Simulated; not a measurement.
An input:

```yaml
crystal:
  lattice:
    - [2.700423438, 0.0, 0.0]
    - [0.0, 2.700423438, 0.0]
    - [0.0, 0.0, 2.700423438]
  atoms:
    - { symbol: Co, position: [0.0, 0.0, 0.0], spin: 1.655 }
    - { symbol: Co, position: [0.5, 0.5, 0.5], spin: 1.655 }
hamiltonian:
  xc: lda
  pseudopotentials:
    kind: paw
    paw:
      Co: "pseudopotentials/Co.paw"
basis:
  ecutwfc: 420
  fft_grid_basis: typed
kpoints:
  mp_grid: { grid: [13, 13, 13], shift: [0, 0, 0] }
magnetization:
  spin_polarized: true
scf:
  occupations: { method: fermi_dirac, width: 0.05 }
  lower_state_search: "off"
output:
  stress: true
  write_density: true
  write_potential: true
  elf: true
  volumetric_format: npy
```

and its output:

```
Warning: the record states the generating functional pbe (its physics header spells it `PBE`), which answers neither for hamiltonian.xc's functional nor for the lda family's — results may be inconsistent (PPs are generated against a specific XC)
Engine: dft, x86_64-unknown-linux-gnu
Pseudopotentials: kind: paw
Pseudopotential: Co, paw, valence charge 17, recommended cutoff 420 eV (normal) 
Functional definition: SPW92
  exchange = slater_x
  correlation = pw_c
Crystal: 2 atoms, lattice volume = 19.692 Å³
Basis set: ecut = 420 eV, 389 PW (Γ)
Bands: 23, of which v1, the nominal top of the filled ones, is band 17 counted from 1 (16 counted from 0)
Symmetry: 96 space group operations
Space group: Im-3m (ITA 229), of the structure as read, at distance tolerance 2.7e-5 Å
Magnetic group: BNS 229.140 (UNI 1642), of the structure as read, at distance tolerance 2.7e-5 Å
k-points: 84 of 2197
Non-local potential: Co, projectors of the file, l = 0: 3, l = 1: 2, l = 2: 3, l = 3: 1
PAW form: soft (Blöchl's): semilocal exchange-correlation on the pseudo side does not see the compensation charge
PAW frozen core: Co, regenerated for the run's functional, and the local potential with it (the file was generated under x = pbe(κ = 0.804, μ = 0.2195149727645171), c = pbe(β = 0.06672455060314922))
PAW one-centre angular grid: Co, 590 points (default); XC on 64 Gauss nodes
Initial density: superposition of atomic densities (chi_scale 0.1, normalization cell)
Starting moments: Σ|m| = 3.31 μB on 2 of 2 sites
Initial wavefunctions: pseudopotential atomic-orbital guess
Functional: x = slater, c = lda
iter 1 solved again at ethr=1.80e-3 eV; its pass at ethr=3.10e-3 eV (dr2=6.11e-1 eV) is discarded
SCF iter   1: F=—  HF=-10125.242412 eV  |F-HF|=—  |Δ(HF+E_count)|=         —  Δρ=7.76e-2 (↑1.54e-2 ↓7.76e-2)  dr2=6.11e-1  dr2_m=2.85e-1  M=3.183 μB ∫|m|=3.217 μB  β_m=1.00  ethr=1.80e-3  ⟨swp⟩=1.0  Hψ=19771  notcnv=0
SCF iter   2: F=—  HF=-10125.122380 eV  |F-HF|=—  |Δ(HF+E_count)|=   1.20e-1  Δρ=2.32e-2 (↑7.97e-3 ↓2.32e-2)  dr2=8.69e-2  dr2_m=1.49e-2  M=3.191 μB ∫|m|=3.290 μB  β_m=1.00  ethr=1.80e-3  ⟨swp⟩=2.0  Hψ=5446  notcnv=0
SCF iter   3: F=—  HF=-10125.137277 eV  |F-HF|=—  |Δ(HF+E_count)|=   1.49e-2  Δρ=6.22e-3 (↑4.86e-3 ↓6.22e-3)  dr2=5.32e-3  dr2_m=1.73e-3  M=3.204 μB ∫|m|=3.321 μB  β_m=1.00  ethr=2.56e-4  ⟨swp⟩=2.4  Hψ=6589  notcnv=0  defer=15
SCF iter   4: F=—  HF=-10125.179735 eV  |F-HF|=—  |Δ(HF+E_count)|=   4.25e-2  Δρ=3.74e-3 (↑3.74e-3 ↓1.52e-3)  dr2=2.53e-3  dr2_m=2.55e-4  M=3.212 μB ∫|m|=3.336 μB  β_m=1.00  ethr=1.56e-5  ⟨swp⟩=2.2  Hψ=8016  notcnv=0  defer=16
SCF iter   5: F=—  HF=-10125.207292 eV  |F-HF|=—  |Δ(HF+E_count)|=   2.76e-2  Δρ=2.97e-3 (↑2.97e-3 ↓7.23e-4)  dr2=1.20e-3  dr2_m=3.08e-4  M=3.220 μB ∫|m|=3.351 μB  β_m=1.00  ethr=7.44e-6  ⟨swp⟩=2.0  Hψ=4277  notcnv=0  defer=16
SCF iter   6: F=—  HF=-10125.221534 eV  |F-HF|=—  |Δ(HF+E_count)|=   1.42e-2  Δρ=1.86e-3 (↑1.86e-3 ↓4.80e-4)  dr2=4.57e-4  dr2_m=1.48e-4  M=3.226 μB ∫|m|=3.361 μB  β_m=1.00  ethr=3.53e-6  ⟨swp⟩=2.0  Hψ=4765  notcnv=0  defer=16
SCF iter   7: F=—  HF=-10125.229199 eV  |F-HF|=—  |Δ(HF+E_count)|=   7.67e-3  Δρ=9.25e-4 (↑9.25e-4 ↓3.70e-4)  dr2=4.01e-5  dr2_m=7.36e-5  M=3.230 μB ∫|m|=3.369 μB  β_m=0.30  ethr=1.34e-6  ⟨swp⟩=2.2  Hψ=5500  notcnv=0  defer=16
Mixer restart at iter 7: flushing history
spin-set hold released at iteration 7 (site moments contracting): the magnetisation degrees of freedom join the quasi-Newton model from the next iteration; the mixer history was flushed
SCF iter   8: F=—  HF=-10125.233798 eV  |F-HF|=—  |Δ(HF+E_count)|=   4.60e-3  Δρ=8.99e-4 (↑8.99e-4 ↓8.24e-4)  dr2=2.30e-6  dr2_m=1.32e-4  M=3.233 μB ∫|m|=3.374 μB  β_m=0.65  ethr=1.18e-7  ⟨swp⟩=2.0  Hψ=6655  notcnv=0  defer=16
SCF iter   9: F=—  HF=-10125.238678 eV  |F-HF|=—  |Δ(HF+E_count)|=   4.88e-3  Δρ=1.64e-3 (↑1.64e-3 ↓2.99e-4)  dr2=3.47e-4  dr2_m=9.28e-5  M=3.241 μB ∫|m|=3.390 μB  β_m=0.63  ethr=6.77e-9  ⟨swp⟩=3.1  Hψ=9664  notcnv=0  defer=16
SCF iter  10: F=—  HF=-10125.238643 eV  |F-HF|=—  |Δ(HF+E_count)|=   3.49e-5  Δρ=1.16e-3 (↑2.55e-4 ↓1.16e-3)  dr2=1.96e-4  dr2_m=3.99e-5  M=3.243 μB ∫|m|=3.391 μB  β_m=0.60  ethr=6.77e-9  ⟨swp⟩=3.1  Hψ=9179  notcnv=0  defer=16
SCF iter  11: F=—  HF=-10125.238612 eV  |F-HF|=—  |Δ(HF+E_count)|=   3.07e-5  Δρ=4.22e-4 (↑6.48e-5 ↓4.22e-4)  dr2=2.31e-5  dr2_m=6.25e-6  M=3.243 μB ∫|m|=3.392 μB  β_m=0.80  ethr=6.77e-9  ⟨swp⟩=2.7  Hψ=7389  notcnv=0  defer=16
SCF iter  12: F=—  HF=-10125.238609 eV  |F-HF|=—  |Δ(HF+E_count)|=   3.48e-6  Δρ=8.29e-5 (↑1.15e-5 ↓8.29e-5)  dr2=8.64e-7  dr2_m=2.48e-7  M=3.243 μB ∫|m|=3.392 μB  β_m=0.88  ethr=6.77e-9  ⟨swp⟩=2.0  Hψ=6501  notcnv=0  defer=16
SCF iter  13: F=-10125.238609 eV  HF=-10125.238609 eV  |F-HF|=7.15e-9  |Δ(HF+E_count)|=   1.27e-7  Δρ=7.73e-6 (↑1.14e-6 ↓7.73e-6)  dr2=8.08e-9  dr2_m=2.14e-9  M=3.243 μB ∫|m|=3.393 μB  ethr=2.94e-10  ⟨swp⟩=6.5  Hψ=23771  notcnv=0
SCF 1 converged in 13 iterations: F = -10125.238609 eV  dr2 = 8.08e-9
SCF converged after 13 iterations
Magnetization: 3.2428 μB (18.6214 up, 15.3786 down)
Absolute magnetization: 3.3931 μB (∫|ρ↑−ρ↓|, with the PAW one-centre terms)
Spin contamination: 0.0294 ħ² per cell (⟨S²⟩ above its minimum at these occupations)
Per-site moments (μB) at R_I (Å): [(1.6523405197663497, 0.9646870605417013), (1.6523405197663488, 0.9646870605417013)]
Free energy (F): -10125.238609 eV
Harris-Foulkes:  -10125.238609 eV  (|F-HF|=7.15e-9)
Internal energy: -10125.214832 eV  (E = F + TS)
E sigma→0 (E₀):  -10125.226720 eV
Entropy (-TS):   -0.023777 eV (-11.889 meV/atom)
Fermi energy:    20.835563 eV
--- Per-component energies (eV) ---
  E_band       = -421.084505
  E_kinetic    = 913.414228
  E_local      = -5393.430040  (includes V_loc(G=0)·N_el)
  E_nonlocal   = 920.049300
  E_hartree    = 2265.535508
  E_xc         = -317.329902
  E_vxc        = -411.995008  (∫ρ·V_xc dr)
  E_paw        = -2906.036292  (= ΣΔE_a)
  E_vpaw       = -980.202752  (= ΣTr[D̂ρ^β])
  E_aug_tail   = 0.000056  (compensation charges beyond the density's cutoff)
  E_ewald      = -5608.254189
  E_core_change = 0.836501  (= ΣΔE_core)
  E_smearing   = -0.023777  (= −TS)
  E_closure    = -0.000000  (closes the sum)
  Σ components = -10125.238609   (vs F -10125.238609, Δ=0.00e0)
--- Stress (GPa, compression-positive) ---
       10.201846      -0.000000      -0.000000
        0.000000      10.201846       0.000000
        0.000000      -0.000000      10.201846
  P = ⅓ Tr σ = 10.2018 GPa (102.018 kbar)
--- Band table (eV; the first three rows and the last of 168) ---
  k-point 0 ↑: bands = ["-74.7489", "-74.5860", "-38.4731", "-38.4731", "-38.4731", "-38.1332", "-38.1332", "-38.1332", "10.8741", "14.9854", "14.9854", "17.7039", "17.7039", "17.7039", "19.1980", "19.1980", "20.3727", "20.3727", "20.3727", "30.9147", "30.9147", "30.9147", "37.2173"]
  k-point 1 ↑: bands = ["-74.7461", "-74.5880", "-38.4725", "-38.4678", "-38.4678", "-38.1426", "-38.1378", "-38.1378", "11.0090", "15.0438", "15.0441", "17.7026", "17.7026", "17.7409", "19.1362", "19.2224", "20.2575", "20.2575", "20.3323", "30.0035", "31.1694", "31.1694", "37.2537"]
  k-point 2 ↑: bands = ["-74.7381", "-74.5940", "-38.4699", "-38.4525", "-38.4525", "-38.1694", "-38.1515", "-38.1515", "11.4063", "15.2049", "15.2165", "17.7037", "17.7037", "17.8503", "18.9541", "19.2930", "19.9490", "19.9490", "20.2136", "28.0955", "31.8938", "31.8938", "37.3656"]
  k-point 83 ↓: bands = ["-72.7027", "-72.7023", "-36.5453", "-36.5156", "-36.5156", "-36.4547", "-36.4547", "-36.4251", "17.5678", "17.6907", "17.6907", "17.8521", "17.8521", "17.8726", "21.3511", "21.3511", "21.3516", "21.3516", "28.6002", "29.6171", "29.6171", "31.2164", "31.2164"]
```

Cost: the run behind this (2 atoms in its input) took 5.3 s (wall time) on 2 threads (processor not recorded). The program was a development build.
